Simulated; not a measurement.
The cell is AlGa₃P₄, ordered on the zincblende lattice (I-42m) with 8 atoms a cell; cell and atoms were relaxed with r2SCAN. Space group I-42m (No. 121), tetragonal; conventional cell a = 5.459 Å, c = 10.918 Å, 20.33 Å³ an atom. Al has 4 P at 2.37 Å; P has 3 Ga at 2.36 Å and 1 Al at 2.37 Å; Ga has 4 P at 2.36 Å.

```
Al P Ga
1.0
    -2.72938    2.72938    5.45888
     2.72938   -2.72938    5.45888
     2.72938    2.72938   -5.45888
Al P Ga
1 4 3
Direct
  0.00000 0.00000 0.00000
  0.37524 0.37524 0.50049
  0.12525 0.62476 0.00000
  0.87475 0.87475 0.49951
  0.62476 0.12525 0.00000
  0.75000 0.25000 0.50000
  0.50000 0.50000 0.00000
  0.25000 0.75000 0.50000
```

4 runs of the program on this cell differ in the functional (and in the settings that go with it). Levels are in eV from each run's valence top; v1 is the last filled band, c1 the first empty one.

Run A, mean stress 0.0 GPa (compression positive):
```
point     v5     v3     v1    c1    c2    c3
    Γ  -2.63  -0.01   0.00  1.93  2.16  2.82
    X  -1.15  -1.09  -1.03  2.09  2.49  3.64
    P  -2.08  -1.12  -1.06  3.03  3.10  3.10
```

Run B, mean stress +0.5 GPa (compression positive):
```
point     v5     v3     v1    c1    c2    c3
    Γ  -2.76  -0.01   0.00  2.30  2.63  3.21
    X  -1.18  -1.14  -1.06  2.55  2.93  4.17
    P  -2.17  -1.17  -1.09  3.52  3.59  3.59
```

Run C, mean stress +2.2 GPa (compression positive):
```
point     v5     v3     v1    c1    c2    c3
    Γ  -2.52  -0.01   0.00  1.66  1.84  2.29
    X  -1.10  -1.04  -0.98  1.71  2.09  3.28
    P  -2.03  -1.07  -1.01  2.65  2.72  2.72
```

Run D, mean stress +0.2 GPa (compression positive):
```
point     v5     v3     v1    c1    c2    c3
    Γ  -2.80  -0.01   0.00  2.96  3.29  3.86
    X  -1.21  -1.16  -1.08  3.20  3.59  4.85
    P  -2.21  -1.20  -1.11  4.19  4.26  4.26
```

**Question.** Match the runs to PBE, r2SCAN, HSE06, PBE0.

**Answer.** A is r2SCAN, B is HSE06, C is PBE, D is PBE0. In order of the gap: PBE 1.62, r2SCAN 1.89, HSE06 2.28, PBE0 2.94 eV.

The cell comes from a prototype generator: it can be a known phase or a hypothetical one. Spin polarisation is off.

The stress of a hybrid is loosely converged in these runs.

The meshes of the hybrids are coarse, so their gaps aren't converged to the digits shown.

Wall-clock times with 8 atoms in the input: PBE band structure, 15 s on 2 threads; r2SCAN single point, 18 s on 2 threads; PBE relaxation, 42 s on 2 threads; PBE0 single point, 54 s on one NVIDIA H100 GPU, with 2 threads; r2SCAN relaxation, 55 s on 2 threads; HSE06 single point, 59 s on one NVIDIA H100 GPU, with 2 threads. They ran on 2 threads of AMD EPYC 7R13 (Zen 3), plus one NVIDIA H100 GPU for 2 of the runs. This isn't a like-for-like benchmark. The hosts were shared, and the program was a development build.
